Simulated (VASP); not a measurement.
# NbN in VASP: work function with PBEsol

Aim: the work function of NbN with PBEsol.

Everything below comes from runs of VASP 6.6.1. Logs are shortened: lines on timing, memory, paths and dates and some standing lists are left out, and cuts for length are marked.

### Step 1. Starting point

The cell holds a slab with vacuum, 12 atoms: a = 3.095 Å, b = 3.095 Å, c = 24.944 Å, α = 90.00°, β = 90.00°, γ = 90.00°.

The cell was built by a generator and needn't be a form met in nature.

### Step 2. Work function, PBEsol

Contents of INCAR:

```
  ALGO = Normal
  DIPOL = 0.5 0.5 0.500
  EDIFF = 1E-6
  ENCUT = 520
  GGA = PS
  IDIPOL = 3
  ISIF = 2
  ISMEAR = 1
  KPAR = 4
  LASPH = True
  LCHARG = True
  LDIPOL = True
  LREAL = False
  LVACPOTAV = True
  LVHAR = True
  LWAVE = False
  NELM = 60
  PREC = Accurate
  SIGMA = 0.1
```

Contents of KPOINTS:

```
k-points
0
Gamma
  12 12 1
```

Contents of POSCAR:

```
NbN                                     
1.0
    3.0953599700      0.0000000000      0.0000000000
    0.0000000000      3.0953599700      0.0000000000
    0.0000000000      0.0000000000     24.9437500000
  Nb              N             
     6     6
Direct
     1.0000000000000000    0.0000000000000000    0.2852958245941937
     0.5000000000000000    0.5000000000000000    0.3632885603515620
     0.0000000000000000    0.0000000000000000    0.4600874045206041
     0.5000000000000000    0.5000000000000000    0.5399125954793955
     0.0000000000000000    0.0000000000000000    0.6367114396484380
     0.5000000000000000    0.5000000000000000    0.7147041754058061
     0.5000000000000000    0.5000000000000000    0.2718841152565752
     0.0000000000000000    0.0000000000000000    0.3694838375997457
     0.5000000000000000    0.5000000000000000    0.4518743820603545
     0.0000000000000000    0.0000000000000000    0.5481256179396456
     0.5000000000000000    0.5000000000000000    0.6305161624002542
     1.0000000000000000    1.0000000000000000    0.7281158847434249
```

Potentials or basis: VASP PAW PBE potentials, release 64 (Nb_sv, N).

Launch:

```console
> cat potpaw_PBE.64/Nb_sv/POTCAR potpaw_PBE.64/N/POTCAR > POTCAR
> mpirun -np 4 vasp_std > vasp.out
```

OUTCAR:

```text
EDIFF = 1E-6
   ENCUT = 520
   GGA = PS
   ISIF = 2
   ISMEAR = 1
   LASPH = True
   LREAL = False
   NELM = 60
   PREC = Accurate

 ion  position               nearest neighbor table
   1  0.000  0.000  0.285-   8 2.10   7 2.21   7 2.21   7 2.21   7 2.21   2 2.93   2 2.93   2 2.93
                             2 2.93
   2  0.500  0.500  0.363-   8 2.19   8 2.19   8 2.19   8 2.19   9 2.21   7 2.28   1 2.93   1 2.93
                             1 2.93   1 2.93
   3  0.000  0.000  0.460-  10 2.20   9 2.20   9 2.20   9 2.20   9 2.20   8 2.26   4 2.96   4 2.96
                             4 2.96   4 2.96
   4  0.500  0.500  0.540-   9 2.20  10 2.20  10 2.20  10 2.20  10 2.20  11 2.26   3 2.96   3 2.96
                             3 2.96   3 2.96
   5  0.000  0.000  0.637-  11 2.19  11 2.19  11 2.19  11 2.19  10 2.21  12 2.28   6 2.93   6 2.93
                             6 2.93   6 2.93
   6  0.500  0.500  0.715-  11 2.10  12 2.21  12 2.21  12 2.21  12 2.21   5 2.93   5 2.93   5 2.93
                             5 2.93
   7  0.500  0.500  0.272-   1 2.21   1 2.21   1 2.21   1 2.21   2 2.28
   8  0.000  0.000  0.369-   1 2.10   2 2.19   2 2.19   2 2.19   2 2.19   3 2.26
   9  0.500  0.500  0.452-   4 2.20   3 2.20   3 2.20   3 2.20   3 2.20   2 2.21
  10  0.000  0.000  0.548-   3 2.20   4 2.20   4 2.20   4 2.20   4 2.20   5 2.21
  11  0.500  0.500  0.631-   6 2.10   5 2.19   5 2.19   5 2.19   5 2.19   4 2.26
  12  0.000  0.000  0.728-   6 2.21   6 2.21   6 2.21   6 2.21   5 2.28

  LATTYP: Found a simple tetragonal cell.
 ALAT       =     3.0953599700
 C/A-ratio  =     8.0584326998

  Lattice vectors:

 A1 = (   3.0953599700,   0.0000000000,   0.0000000000)
 A2 = (   0.0000000000,   3.0953599700,   0.0000000000)
 A3 = (   0.0000000000,   0.0000000000,  24.9437500000)

Analysis of symmetry for initial positions (statically):
=====================================================================
 Subroutine PRICEL returns:
 Original cell was already a primitive cell.

 Routine SETGRP: Setting up the symmetry group for a
 simple tetragonal supercell.

 Subroutine GETGRP returns: Found 16 space group operations
 (whereof  8 operations were pure point group operations)
 out of a pool of 16 trial point group operations.

The static configuration has the point symmetry C_4v.
 The point group associated with its full space group is D_4h.

Analysis of symmetry for dynamics (positions and initial velocities):
=====================================================================
 Subroutine PRICEL returns:
 Original cell was already a primitive cell.

 Routine SETGRP: Setting up the symmetry group for a
 simple tetragonal supercell.

 Subroutine GETGRP returns: Found 16 space group operations
 (whereof  8 operations were pure point group operations)
 out of a pool of 16 trial point group operations.

The dynamic configuration has the point symmetry C_4v.
 The point group associated with its full space group is D_4h.

 Subroutine INISYM returns: Found 16 space group operations
 (whereof  8 operations are pure point group operations),
 and found     1 'primitive' translations

----------------------------------------------------------------------------------------

                                     Primitive cell

  volume of cell :     238.9924

  direct lattice vectors                    reciprocal lattice vectors
     3.095359970  0.000000000  0.000000000     0.323064202  0.000000000  0.000000000
     0.000000000  3.095359970  0.000000000     0.000000000  0.323064202  0.000000000
     0.000000000  0.000000000 24.943750000     0.000000000  0.000000000  0.040090203

  length of vectors
     3.095359970  3.095359970 24.943750000     0.323064202  0.323064202  0.040090203

  position of ions in fractional coordinates (direct lattice)
     0.000000000  0.000000000  0.285295825
     0.500000000  0.500000000  0.363288560
     0.000000000  0.000000000  0.460087405
     0.500000000  0.500000000  0.539912595
     0.000000000  0.000000000  0.636711440
     0.500000000  0.500000000  0.714704175
     0.500000000  0.500000000  0.271884115
     0.000000000  0.000000000  0.369483838
     0.500000000  0.500000000  0.451874382
     0.000000000  0.000000000  0.548125618
     0.500000000  0.500000000  0.630516162
     0.000000000  0.000000000  0.728115885

  ion indices of the primitive-cell ions
   primitive index   ion index
                 1           1
                 2           2
                 3           3
                 4           4
                 5           5
                 6           6
                 7           7
                 8           8
                 9           9
                10          10
                11          11
                12          12

----------------------------------------------------------------------------------------

 KPOINTS: k-points

Automatic generation of k-mesh.
 Grid dimensions read from file:
 generate k-points for:   12   12    1

 Generating k-lattice:

  Cartesian coordinates                     Fractional coordinates (reciprocal lattice)
     0.026922017  0.000000000  0.000000000     0.083333333  0.000000000  0.000000000
     0.000000000  0.026922017  0.000000000     0.000000000  0.083333333  0.000000000
     0.000000000  0.000000000  0.040090203     0.000000000  0.000000000  1.000000000

  Length of vectors
     0.026922017  0.026922017  0.040090203

  Shift w.r.t. Gamma in fractional coordinates (k-lattice)
     0.000000000  0.000000000  0.000000000

 Subroutine IBZKPT returns following result:
 ===========================================

 Found     28 irreducible k-points:

 Following reciprocal coordinates:
            Coordinates               Weight
  0.000000  0.000000  0.000000      1.000000
  0.083333  0.000000  0.000000      4.000000
  0.166667  0.000000  0.000000      4.000000
  0.250000  0.000000  0.000000      4.000000
  0.333333  0.000000  0.000000      4.000000
  0.416667  0.000000  0.000000      4.000000
[... 16 lines left out ...]
  0.333333  0.333333  0.000000      4.000000
  0.416667  0.333333  0.000000      8.000000
 [... further k-points ...]
   k-points           NKPTS =     28   k-points in BZ     NKDIM =     28   number of bands    NBANDS=     64
   number of dos      NEDOS =    301   number of ions     NIONS =     12
   total plane-waves  NPLWV = 110592
   dimension x,y,z NGX =    24 NGY =   24 NGZ =  192
   dimension x,y,z NGXF=    48 NGYF=   48 NGZF=  384
   ions per type =               6   6
   NGX,Y,Z   is equivalent  to a cutoff of  12.89, 12.89, 12.80 a.u.
   NGXF,Y,Z  is equivalent  to a cutoff of  25.78, 25.78, 25.59 a.u.
 SYSTEM =  unknown system
   PREC   = accura    normal or accurate (medium, high low for compatibility)
   ISTART =      0    job   : 0-new  1-cont  2-samecut
   ICHARG =      2    charge: 1-file 2-atom 10-const
   ISPIN  =      1    spin polarized calculation?
   LNONCOLLINEAR =      F non collinear calculations
   LSORBIT =      F    spin-orbit coupling
   LASPH  =      T    aspherical Exc in radial PAW
   ENCUT  =  520.0 eV  38.22 Ry    6.18 a.u.   5.76  5.76 46.38*2*pi/ulx,y,z
   NELM   =     60;   NELMIN=  2; NELMDL= -5     # of ELM steps
   EDIFF  = 0.1E-05   stopping-criterion for ELM
   LREAL  =      F    real-space projection
   EDIFFG = 0.1E-04   stopping-criterion for IOM
   NSW    =      0    number of steps for IOM
   IBRION =     -1    ionic relax: 0-MD 1-quasi-New 2-CG
   NFREE  =      0    steps in history (QN), initial steepest desc. (CG)
   ISIF   =      2    stress and relaxation
   ISYM   =      2    0-nonsym 1-usesym 2-fastsym
   POTIM  = 0.5000    time-step for ionic-motion
   TEBEG  =    0.0;   TEEND  =   0.0 temperature during run
   PSTRESS=    0.0 pullay stress
   NELECT =     108.0000    total number of electrons
   NUPDOWN=      -1.0000    fix difference up-down
   EMIN   =  10.00;   EMAX   =-10.00  energy-range for DOS
   EFERMI =   0.00;   METHOD = LEGACY
   ISMEAR =     1;   SIGMA  =   0.10  broadening in eV -4-tet -1-fermi 0-gaus
   EFERMI_NEDOS =   21; number of points for ismear=-14 and -15
   IALGO  =     38    algorithm
   IMIX   =      4    mixing-type and parameters
     AMIX     =   0.40;   BMIX     =  1.00
     AMIX_MAG =   1.60;   BMIX_MAG =  1.00
  volume/ion in A,a.u.               =      19.92       134.40
  Fermi-wavevector in a.u.,A,eV,Ry     =   1.256285  2.374034 21.473411  1.578251
  Thomas-Fermi vector in A             =   2.390000
   LORBIT       =      0    0 simple, 1 ext, 2 COOP (PROOUT), +10 PAW based schemes
   GGA     = PS    functional components
   LHFCALC =     F    Hartree Fock is set to
   AEXX    =    0.0000 exact exchange contribution
   IVDW    =     0    specifies the selected vdW correction
   LEPSILON=     F    determine dielectric tensor
   LRPA    =     F    only Hartree local field effects (RPA)
 non-spin polarized calculation
 Methfessel and Paxton  Order N= 1 SIGMA  =   0.10
  energy-cutoff  :      520.00
  volume of cell :      238.99
 maximum number of plane-waves:      6472
 NGX is ok and might be reduce to    24
   NGX = 11   NGY = 11   NGZ = 93

 dipolmoment           0.000000      0.000000     -0.000000 electrons x Angstroem

 number of electron     107.9999993 magnetization

 dipolmoment           0.000000      0.000000      0.000000 electrons x Angstroem

 Free energy of the ion-electron system (eV)
  ---------------------------------------------------
  ext. energy  EPLUGINS =         0.00000000
  ---------------------------------------------------
  free energy    TOTEN  =      -130.13706345 eV

  energy without entropy =     -130.13653425  energy(sigma->0) =     -130.13688705

 E-fermi :   5.7345     XC(G=0):  -7.8837

 val. band max:        5.7295081127   @ k =   0.2500   0.0000   0.0000
 cond. band min:       5.7355213940   @ k =   0.5000   0.0833   0.0000
 fundamental gap:      0.0060132813
 Fermi energy:         5.7345185619

 k-point     1 :       0.0000    0.0000    0.0000
  band No.  band energies     occupation
      1     -50.4200      2.00000
      2     -50.2978      2.00000
      3     -50.2893      2.00000
      4     -50.2557      2.00000
      5     -50.1055      2.00000
      6     -50.1041      2.00000
[... 56 lines left out ...]
     63       5.9885     -0.00194
     64       6.1549     -0.00000

 k-point     2 :       0.0833    0.0000    0.0000
  band No.  band energies     occupation
      1     -50.4140      2.00000
      2     -50.2922      2.00000
      3     -50.2834      2.00000
      4     -50.2545      2.00000
      5     -50.1052      2.00000
      6     -50.1038      2.00000
[... 56 lines left out ...]
     63       6.5397     -0.00000
     64       6.6380     -0.00000

 k-point     3 :       0.1667    0.0000    0.0000
  band No.  band energies     occupation
      1     -50.3968      2.00000
      2     -50.2777      2.00000
      3     -50.2669      2.00000
      4     -50.2505      2.00000
      5     -50.1047      2.00000
      6     -50.1037      2.00000
[... 1396 lines left out ...]
     63       8.1983      0.00000
     64       8.2373      0.00000

 k-point    24 :       0.4167    0.3333    0.0000
  band No.  band energies     occupation
      1     -50.2680      2.00000
      2     -50.2473      2.00000
      3     -50.1501      2.00000
      4     -50.1501      2.00000
      5     -50.0881      2.00000
      6     -50.0881      2.00000
[... 56 lines left out ...]
     63       8.3358      0.00000
     64       8.4255      0.00000

 [... further k-points ...]
[... 5 lines left out ...]
  --------------------------------------------------------------------------------------
  -------------------------------------------------------------------------------------
  Total      -10.2233207    -10.2233207     -0.0661110      0.0000000      0.0000000      0.0000000
  in kB      -68.5359597    -68.5359597     -0.4432006      0.0000000      0.0000000      0.0000000
  external PRESSURE =     -45.8383733 kB  Pullay stress =       0.0000000 kB

 VOLUME and BASIS-vectors are now :
 -----------------------------------------------------------------------------
  energy-cutoff  :      520.00
  volume of cell :      238.99
      direct lattice vectors                 reciprocal lattice vectors
     3.095359970  0.000000000  0.000000000     0.323064202  0.000000000  0.000000000
     0.000000000  3.095359970  0.000000000     0.000000000  0.323064202  0.000000000
     0.000000000  0.000000000 24.943750000     0.000000000  0.000000000  0.040090203

 POSITION                                       TOTAL-FORCE (eV/Angst)
 -----------------------------------------------------------------------------------
      0.00000      0.00000      7.11635         0.000000      0.000000     -0.007149
      1.54768      1.54768      9.06178        -0.000000     -0.000000     -0.001055
      0.00000      0.00000     11.47631         0.000000     -0.000000     -0.004489
      1.54768      1.54768     13.46744         0.000000     -0.000000      0.004489
      0.00000      0.00000     15.88197         0.000000      0.000000      0.001055
      1.54768      1.54768     17.82740        -0.000000     -0.000000      0.007149
      1.54768      1.54768      6.78181         0.000000     -0.000000     -0.002920
      0.00000      0.00000      9.21631        -0.000000     -0.000000      0.004244
      1.54768      1.54768     11.27144         0.000000      0.000000      0.002898
      0.00000      0.00000     13.67231         0.000000     -0.000000     -0.002898
      1.54768      1.54768     15.72744         0.000000     -0.000000     -0.004244
      0.00000      0.00000     18.16194         0.000000      0.000000      0.002920
 -----------------------------------------------------------------------------------
    total drift:                                0.000000     -0.000000     -0.000000

  FREE ENERGIE OF THE ION-ELECTRON SYSTEM (eV)
  ---------------------------------------------------
  free  energy   TOTEN  =      -130.1370634476 eV

  energy  without entropy=     -130.1365342535  energy(sigma->0) =     -130.13688705

 vacuum level on the upper side and lower side of the slab         8.984         8.984
```

Run time: 1.9 min. Hardware: 4 MPI ranks of Intel Xeon 6975P-C (Granite Rapids), shared host; peak memory 0.51 GiB.

Results:

- Free energy: -130.1371 eV
- Largest force: 0.007 eV/Å
- Band gap on the k mesh: none (metal or under the smearing width)
- Work function of the upper face: 3.25 eV
- Work function of the lower face: 3.25 eV

Forces in eV/Å, atoms in the order of the input:
```
Nb   0.000  0.000 -0.007
Nb   0.000  0.000 -0.001
Nb   0.000  0.000 -0.004
Nb   0.000  0.000  0.004
Nb   0.000  0.000  0.001
Nb   0.000  0.000  0.007
N    0.000  0.000 -0.003
N    0.000  0.000  0.004
N    0.000  0.000  0.003
N    0.000  0.000 -0.003
N    0.000  0.000 -0.004
N    0.000  0.000  0.003
```

Caveat: the PAW data sets were made with another functional, which shifts forces and pressure a little.
